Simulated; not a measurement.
# TiC/SiC/Ag: conductance against the thickness of the layer, part 2 of 3

Aim: the conductance of TiC/SiC/Ag junctions as the barrier thickens. The lower electrode is TiC rock salt(111), the upper one Ag fcc(111); the barrier is SiC wurtzite(0001) (whole bilayers). In the first transport cell, after relaxation, the nearest pair of electrode and barrier is Ti–C at 2.12 Å, along the normal, at the lower face and Ag–Si at 2.85 Å, at a slant, at the upper one. All share a net of side 3.09 Å, which strains the lower electrode by +0.9 %, the upper one by +5.3 % and the barrier by +0.0 %, against typed lattice constants near PBE's. The first steps treat the bulk electrodes alone.

PBE DFT, plane waves, PAW files (the session's first sound run).

So far, transmission at the Fermi level (a spin, zone mean): step 5 (the open system: T(E)) 3.4e-4. Also channels of the lower lead: step 5 0.271.

## Step 6: Conductance on a fine mesh, atomic planes in the barrier 4, gap between the electrodes 7.52 Å

System of this step: TiC/SiC/Ag. The cell holds 27 atoms: 8 Ti, 9 C, 2 Si and 8 Ag. Its edges and angles: a = 3.090 Å, b = 3.090 Å, c = 54.632 Å, α = 90.0°, β = 90.0°, γ = 120.0°. Regions: left electrode, 15 atoms (8 Ti and 7 C); barrier, 4 atoms (2 C and 2 Si); right electrode, 8 atoms (8 Ag). Vacuum lies along c.

The conductance needs T(E) within ten thermal energies of the Fermi level, on steps under 1.5 kT, and a finer mesh (30×30), since the current can rest on few wavevectors.

Input file input.yaml:

```yaml
crystal:
  lattice:
    - [3.09, 0.0, 0.0]
    - [-1.545, 2.6760184977, 0.0]
    - [0.0, 0.0, 54.6318323987]
  atoms:
    - { symbol: Ti, position: [0.33333333, 0.66666667, 0.1281304268] }
    - { symbol: C, position: [0.66666667, 0.33333333, 0.1509140802] }
    - { symbol: Ti, position: [0.0, 0.0, 0.1736977336] }
    - { symbol: C, position: [0.33333333, 0.66666667, 0.1964813871] }
    - { symbol: Ti, position: [0.66666667, 0.33333333, 0.2192650405] }
    - { symbol: C, position: [0.0, 0.0, 0.2420486939] }
    - { symbol: Ti, position: [0.33333333, 0.66666667, 0.2648323473] }
    - { symbol: C, position: [0.66666667, 0.33333333, 0.2876160008] }
[... 15 atom lines left out ...]
    - { symbol: Ag, position: [0.66666667, 0.33333333, 0.7465156974] }
    - { symbol: Ag, position: [0.0, 0.0, 0.7883003227] }
    - { symbol: Ag, position: [0.33333333, 0.66666667, 0.8300849479] }
    - { symbol: Ag, position: [0.66666667, 0.33333333, 0.8718695732] }
kpoints:
  mp_grid: { grid: [12, 12, 1] }
scf:
  occupations: { method: fermi_dirac, width: 0.1 }
  max_iter: 150
hamiltonian:
  xc: pbe
output:
  transmission:
    kmesh: [30, 30]
    e_range: [-0.26, 0.27]
    de: 0.0375
    leads: [[6, 8], [23, 24]]
```

Run with:

```
dft run input.yaml --threads 4 --pin off --max-ram 12288MiB --backend cpu --events-out ev --progress --plain --runs-dir out
```

The job ended after 2.3 min (4 threads of Arm Neoverse V1, shared host; peak memory 2.4 GiB).

Numbers from this step:

```
free energy                                         : -84261.4443 eV
Fermi energy                                        : 10.28 eV
transmission at the Fermi level (a spin, zone mean) : 0.006959
channels of the lower lead                          : 0.3633
channels of the upper lead                          : 0.8778
potential step in the lower lead                    : 9.1 meV
ballistic conductance of the lower lead             : 3.38e14 S/m²
potential step in the upper lead                    : 33.2 meV
ballistic conductance of the upper lead             : 8.22e14 S/m²
junction conductance                                : 6.65e12 S/m²
error estimates by source, in the log's order       : 0.5, 0.3, 14.7, 28.1, 24.8 %
resistance-area product beyond the leads            : 0.1483 Ω um²
```

One spin. The transmission, zone mean by energy, zero at the Fermi level:

```
energy (eV)  transmission, zone mean
     -0.260                  0.00237
     -0.223                  0.00286
     -0.185                  0.00382
     -0.147                  0.00433
     -0.110                  0.00452
     -0.072                  0.00456
     -0.035                  0.00547
      0.003                  0.00696
      0.040                  0.00861
      0.077                   0.0106
      0.115                   0.0130
      0.152                   0.0158
      0.190                   0.0193
      0.228                   0.0248
      0.265                   0.0346
```

One spin. Table of open channels, zone mean by energy, zero at the Fermi level:

| energy (eV) | lower lead | upper lead |
| --- | --- | --- |
| -0.260 | 0.373 | 0.844 |
| -0.223 | 0.38 | 0.844 |
| -0.185 | 0.373 | 0.844 |
| -0.147 | 0.353 | 0.858 |
| -0.110 | 0.347 | 0.864 |
| -0.072 | 0.317 | 0.878 |
| -0.035 | 0.33 | 0.878 |
| 0.003 | 0.363 | 0.878 |
| 0.040 | 0.387 | 0.878 |
| 0.077 | 0.387 | 0.878 |
| 0.115 | 0.407 | 0.878 |
| 0.152 | 0.42 | 0.878 |
| 0.190 | 0.42 | 0.878 |
| 0.228 | 0.42 | 0.891 |
| 0.265 | 0.467 | 0.904 |

Transmission over k1 and k2. At 0.0025 eV from the Fermi level.

Values in units of 1e-2, 12 rows by 16 columns, each cell a mean:
```
0.1 0.9 0.6 0.1 0.0 0.0 0.0 0.9 0.7 0.0 0.0 0.0 0.0 0.0 0.0 0.0
0.0 1.1 3.0 2.5 0.3 0.0 0.2 3.2 2.8 0.6 0.0 0.0 0.0 0.0 0.0 0.0
0.0 0.0 1.6 3.6 3.0 0.3 0.0 2.6 4.3 1.6 0.0 0.0 0.0 0.0 0.0 0.0
0.0 0.0 0.0 0.3 2.5 1.1 0.0 0.5 3.1 0.2 0.0 0.0 0.0 0.0 0.0 0.0
0.0 0.2 0.6 0.1 0.0 0.1 0.7 0.8 0.6 0.1 0.0 0.0 0.4 0.4 0.0 0.0
0.1 1.5 3.2 3.5 3.5 0.8 0.8 0.4 0.3 0.7 0.3 3.3 4.0 3.2 1.7 0.3
0.0 0.4 1.4 2.8 2.3 0.7 0.2 0.7 0.4 0.8 0.5 0.5 2.0 2.4 2.1 0.4
0.0 0.0 0.0 0.0 0.0 0.0 0.0 0.1 0.5 0.4 0.3 0.0 0.0 0.0 0.0 0.0
0.0 0.0 0.0 0.0 0.0 0.0 0.0 2.9 4.1 0.2 0.0 3.5 3.0 0.6 0.0 0.0
0.0 0.0 0.0 0.0 0.0 0.0 0.2 3.3 4.1 0.9 0.0 0.3 3.1 3.6 1.5 0.0
0.0 0.0 0.0 0.0 0.0 0.0 0.0 1.0 2.4 1.3 0.0 0.0 0.3 1.9 2.1 0.4
0.0 0.0 0.0 0.0 0.0 0.0 0.0 0.1 0.3 0.0 0.0 0.0 0.0 0.0 0.2 0.2
```
Columns: k1 (b1) from -0.5 to 0.467; rows upwards: k2 (b2) from -0.5 to 0.467.

G = 6.6e12 S/m² (1/G = 0.150 Ω µm²). The largest error estimate is 28 %, from the leads' potential steps. In the worse lead the potential repeats within 33 meV, which the program flags as too much for a lead, so G carries that doubt. By hand, Landauer's formula with T at one energy: G = (e²/h) ΣT / A = 3.874e-5 S × 0.0139 / 8.269 Å² = 6.5e12 S/m², with T summed over both spins. The printed value averages T over the Fermi window and is 1.0 times this.

## Step 7: Conductance, 31 atoms

System of this step: TiC/SiC/Ag. The cell holds 31 atoms: 8 Ti, 11 C, 4 Si and 8 Ag. Cell: a = 3.090 Å, b = 3.090 Å, c = 59.702 Å, α = 90.0°, β = 90.0°, γ = 120.0°. Regions: left electrode, 15 atoms (8 Ti and 7 C); barrier, 8 atoms (4 C and 4 Si); right electrode, 8 atoms (8 Ag). Vacuum lies along c.

Barrier layers are added or taken out in the middle, and the relaxed faces stay.

Input file input.yaml:

```yaml
crystal:
  lattice:
    - [3.09, 0.0, 0.0]
    - [-1.545, 2.6760184977, 0.0]
    - [0.0, 0.0, 59.7023095786]
  atoms:
    - { symbol: Ti, position: [0.33333333, 0.66666667, 0.1172483954] }
    - { symbol: C, position: [0.66666667, 0.33333333, 0.1380970484] }
    - { symbol: Ti, position: [0.0, 0.0, 0.1589457014] }
    - { symbol: C, position: [0.33333333, 0.66666667, 0.1797943544] }
    - { symbol: Ti, position: [0.66666667, 0.33333333, 0.2006430074] }
    - { symbol: C, position: [0.0, 0.0, 0.2214916604] }
    - { symbol: Ti, position: [0.33333333, 0.66666667, 0.2423403134] }
    - { symbol: C, position: [0.66666667, 0.33333333, 0.2631889664] }
[... 19 atom lines left out ...]
    - { symbol: Ag, position: [0.66666667, 0.33333333, 0.7680439495] }
    - { symbol: Ag, position: [0.0, 0.0, 0.8062798345] }
    - { symbol: Ag, position: [0.33333333, 0.66666667, 0.8445157196] }
    - { symbol: Ag, position: [0.66666667, 0.33333333, 0.8827516046] }
kpoints:
  mp_grid: { grid: [12, 12, 1] }
scf:
  occupations: { method: fermi_dirac, width: 0.1 }
  max_iter: 150
hamiltonian:
  xc: pbe
output:
  transmission:
    kmesh: [30, 30]
    e_range: [-0.26, 0.27]
    de: 0.0375
    leads: [[6, 8], [27, 28]]
```

Wall time 2.5 min (4 threads); peak memory 2.7 GiB.

Numbers from this step:

```yaml
free_energy: -86035.6557 eV
fermi_energy: 10.26 eV
transmission_at_the_fermi_level_a_spin_zone_mean: 4.64e-4
potential_step_in_the_lower_lead: 8.9 meV
potential_step_in_the_upper_lead: 35.3 meV
junction_conductance: 4.47e11 S/m²
error_estimates_by_source_in_the_log_s_order: 0.6, 0, 14, 27.8, 19.3 %
resistance_area_product_beyond_the_leads: 2.233 Ω um²
```

One spin. Transmission, zone mean against energy, zero at the Fermi level:

| energy (eV) | transmission, zone mean |
| --- | --- |
| -0.260 | 3.2e-4 |
| -0.223 | 3.2e-4 |
| -0.185 | 3.4e-4 |
| -0.147 | 3.6e-4 |
| -0.110 | 3.8e-4 |
| -0.072 | 3.6e-4 |
| -0.035 | 3.8e-4 |
| 0.003 | 4.6e-4 |
| 0.040 | 5.6e-4 |
| 0.077 | 6.6e-4 |
| 0.115 | 7.8e-4 |
| 0.152 | 8.9e-4 |
| 0.190 | 0.00104 |
| 0.228 | 0.00127 |
| 0.265 | 0.00170 |

One spin. Open channels, zone mean against energy, zero at the Fermi level:

(Unchanged from step 6.)

Transmission over k1 and k2. At 0.0025 eV from the Fermi level.

Ten even steps from '_' (0.00 × 1e-3) to '@' (3.85 × 1e-3), each cell a mean:
```
____--..____________________==__..__________________________
__..++##++--______________--%%++++__________________________
____..@@@@@@==____________==@@@@@@__________________________
______--%%%%**::__________..++%%@@++________________________
________..--==::____________..--==::________________________
__________________..____________..__________________________
__________________..__________..____________________________
______________________..__..__..____________________________
______..______________..::++++..::________________..________
__..--####==..________..**--..::====__________::++##==--..__
____==%%@@%%++..__..__..::--______==....__::__::**@@@@##--__
____::++##%%**::__________++--..__::**..________::++%%%%++::
__________::::____________..--::==++--..____________::::____
______________________________..::--....____________________
____________________________________________________________
______________________________..__________..________________
__________________________..--::..____________::--::________
__________________________++%%##==____________::**##**::____
__________________________..@@@@@@--____________++@@@@%%____
____________________________****@@==______________==%%##**__
____________________________::..++____________________----..
____________________________..__..__________________________
```
Columns: k1 (b1) from -0.5 to 0.467; rows upwards: k2 (b2) from -0.5 to 0.467.

G = 4.5e11 S/m² (1/G = 2.24 Ω µm²), 0.067 times the step before of this kind. The largest error estimate is 28 %, from the leads' potential steps. In the worse lead the potential repeats within 35 meV, which the program flags as too much for a lead, so G carries that doubt.

## Step 8: Conductance, atomic planes in the barrier 12, gap between the electrodes 17.66 Å

System of this step: TiC/SiC/Ag. The cell holds 35 atoms: 8 Ti, 13 C, 6 Si and 8 Ag. Cell: a = 3.090 Å, b = 3.090 Å, c = 64.773 Å, α = 90.0°, β = 90.0°, γ = 120.0°. Regions: left electrode, 15 atoms (8 Ti and 7 C); barrier, 12 atoms (6 C and 6 Si); right electrode, 8 atoms (8 Ag). Vacuum lies along c.

Input file input.yaml:

```yaml
crystal:
  lattice:
    - [3.09, 0.0, 0.0]
    - [-1.545, 2.6760184977, 0.0]
    - [0.0, 0.0, 64.7727867585]
  atoms:
    - { symbol: Ti, position: [0.33333333, 0.66666667, 0.1080700762] }
    - { symbol: C, position: [0.66666667, 0.33333333, 0.1272866762] }
    - { symbol: Ti, position: [0.0, 0.0, 0.1465032762] }
    - { symbol: C, position: [0.33333333, 0.66666667, 0.1657198763] }
    - { symbol: Ti, position: [0.66666667, 0.33333333, 0.1849364763] }
    - { symbol: C, position: [0.0, 0.0, 0.2041530763] }
    - { symbol: Ti, position: [0.33333333, 0.66666667, 0.2233696763] }
    - { symbol: C, position: [0.66666667, 0.33333333, 0.2425862764] }
[... 23 atom lines left out ...]
    - { symbol: Ag, position: [0.66666667, 0.33333333, 0.7862016963] }
    - { symbol: Ag, position: [0.0, 0.0, 0.8214444388] }
    - { symbol: Ag, position: [0.33333333, 0.66666667, 0.8566871813] }
    - { symbol: Ag, position: [0.66666667, 0.33333333, 0.8919299238] }
kpoints:
  mp_grid: { grid: [12, 12, 1] }
scf:
  occupations: { method: fermi_dirac, width: 0.1 }
  max_iter: 150
hamiltonian:
  xc: pbe
output:
  transmission:
    kmesh: [30, 30]
    e_range: [-0.26, 0.27]
    de: 0.0375
    leads: [[6, 8], [31, 32]]
```

It took 3.1 min on 4 threads; peak memory 3.1 GiB; 12 min of CPU time.

One spin. The transmission, zone mean by energy, zero at the Fermi level:

```csv
energy (eV),"transmission, zone mean"
-0.260,4.4e-5
-0.223,3.8e-5
-0.185,3.4e-5
-0.147,3.2e-5
-0.110,3.2e-5
-0.072,2.8e-5
-0.035,2.6e-5
0.003,2.8e-5
0.040,3.1e-5
0.077,3.5e-5
0.115,4.0e-5
0.152,4.4e-5
0.190,5.0e-5
0.228,5.7e-5
0.265,7.2e-5
```

G = 2.7e10 S/m² (1/G = 36.6 Ω µm²), 0.061 times the step before of this kind. The largest error estimate is 28 %, from the leads' potential steps. In the worse lead the potential repeats within 36 meV, which the program flags as too much for a lead, so G carries that doubt.

## Step 9: Conductance on a fine mesh, atomic planes in the barrier 16, gap between the electrodes 22.73 Å

System of this step: TiC/SiC/Ag. The cell holds 39 atoms: 8 Ti, 15 C, 8 Si and 8 Ag. Its edges and angles: a = 3.090 Å, b = 3.090 Å, c = 69.843 Å, α = 90.0°, β = 90.0°, γ = 120.0°. Regions: left electrode, 15 atoms (8 Ti and 7 C); barrier, 16 atoms (8 C and 8 Si); right electrode, 8 atoms (8 Ag). Vacuum lies along c.

Input file input.yaml:

```yaml
crystal:
  lattice:
    - [3.09, 0.0, 0.0]
    - [-1.545, 2.6760184977, 0.0]
    - [0.0, 0.0, 69.8432639385]
  atoms:
    - { symbol: Ti, position: [0.33333333, 0.66666667, 0.1002244111] }
    - { symbol: C, position: [0.66666667, 0.33333333, 0.1180459256] }
    - { symbol: Ti, position: [0.0, 0.0, 0.13586744] }
    - { symbol: C, position: [0.33333333, 0.66666667, 0.1536889544] }
    - { symbol: Ti, position: [0.66666667, 0.33333333, 0.1715104688] }
    - { symbol: C, position: [0.0, 0.0, 0.1893319833] }
    - { symbol: Ti, position: [0.33333333, 0.66666667, 0.2071534977] }
    - { symbol: C, position: [0.66666667, 0.33333333, 0.2249750121] }
[... 27 atom lines left out ...]
    - { symbol: Ag, position: [0.66666667, 0.33333333, 0.801723013] }
    - { symbol: Ag, position: [0.0, 0.0, 0.8344072049] }
    - { symbol: Ag, position: [0.33333333, 0.66666667, 0.8670913969] }
    - { symbol: Ag, position: [0.66666667, 0.33333333, 0.8997755889] }
kpoints:
  mp_grid: { grid: [12, 12, 1] }
scf:
  occupations: { method: fermi_dirac, width: 0.1 }
  max_iter: 150
hamiltonian:
  xc: pbe
output:
  transmission:
    kmesh: [30, 30]
    e_range: [-0.26, 0.27]
    de: 0.0375
    leads: [[6, 8], [35, 36]]
```

The job ended after 3.7 min (4 threads; peak memory 3.5 GiB).

One spin. The transmission, zone mean by energy, zero at the Fermi level:

```
energy (eV)  transmission, zone mean
     -0.260                   7.0e-6
     -0.223                   5.5e-6
     -0.185                   4.4e-6
     -0.147                   3.7e-6
     -0.110                   3.3e-6
     -0.072                   2.6e-6
     -0.035                   2.2e-6
      0.003                   2.2e-6
      0.040                   2.1e-6
      0.077                   2.1e-6
      0.115                   2.2e-6
      0.152                   2.3e-6
      0.190                   2.5e-6
      0.228                   2.9e-6
      0.265                   3.7e-6
```

G = 2.1e9 S/m² (1/G = 479 Ω µm²), 0.076 times the step before of this kind. The largest error estimate is 31 %, from the leads' potential steps. In the worse lead the potential repeats within 36 meV, which the program flags as too much for a lead, so G carries that doubt.

## Step 10: Side by side

Times are for 4 threads of Arm Neoverse V1, shared host. Results by setting:

```
no.  gap between the electrodes (Å)  junction conductance (S/m²)  resistance-area product beyond the leads (Ω um²)     time  memory (GiB)
  1                            7.52                      6.65e12                                            0.1483  2.3 min           2.4
  2                           12.59                      4.47e11                                             2.233  2.5 min           2.7
  3                           17.66                      2.74e10                                             36.56  3.1 min           3.1
  4                           22.73                       2.09e9                                             478.8  3.7 min           3.5
```

The runs together. Table of transmission, zone mean by energy, zero at the Fermi level:

```csv
energy (eV),7.52,12.59,17.66,22.73
-0.260,0.00237,3.2e-4,4.4e-5,7.0e-6
-0.223,0.00286,3.2e-4,3.8e-5,5.5e-6
-0.185,0.00382,3.4e-4,3.4e-5,4.4e-6
-0.147,0.00433,3.6e-4,3.2e-5,3.7e-6
-0.110,0.00452,3.8e-4,3.2e-5,3.3e-6
-0.072,0.00456,3.6e-4,2.8e-5,2.6e-6
-0.035,0.00547,3.8e-4,2.6e-5,2.2e-6
0.003,0.00696,4.6e-4,2.8e-5,2.2e-6
0.040,0.00861,5.6e-4,3.1e-5,2.1e-6
0.077,0.0106,6.6e-4,3.5e-5,2.1e-6
0.115,0.0130,7.8e-4,4.0e-5,2.2e-6
0.152,0.0158,8.9e-4,4.4e-5,2.3e-6
0.190,0.0193,0.00104,5.0e-5,2.5e-6
0.228,0.0248,0.00127,5.7e-5,2.9e-6
0.265,0.0346,0.00170,7.2e-5,3.7e-6
```

## Step 11: Decay with thickness

This step: Fit of the logarithm of the conductance against the barrier's thickness, from PBE DFT, plane waves, PAW files.

No new run: the logarithm is fitted against the thickness.

Numbers from this step:

```
decay constant of the conductance : 0.53 Å⁻¹
r.m.s. misfit of ln G             : 0.05
```

From the end points alone, β = ln(6.65e+12 / 2.09e+09) / 15.21 Å = 8.07 / 15.21 Å = 0.53 Å⁻¹.

[end of part 2 of 3]

[Logs are printed without paths, hosts, clocks, repeated set-up lines and the standing remarks that a program may print on its own settings, such as how far it seeks lower states.]

[Hosts, paths, dates, database ids (printed as entryN), source tags and the programs' standing remarks are cut or masked in the printed files.]
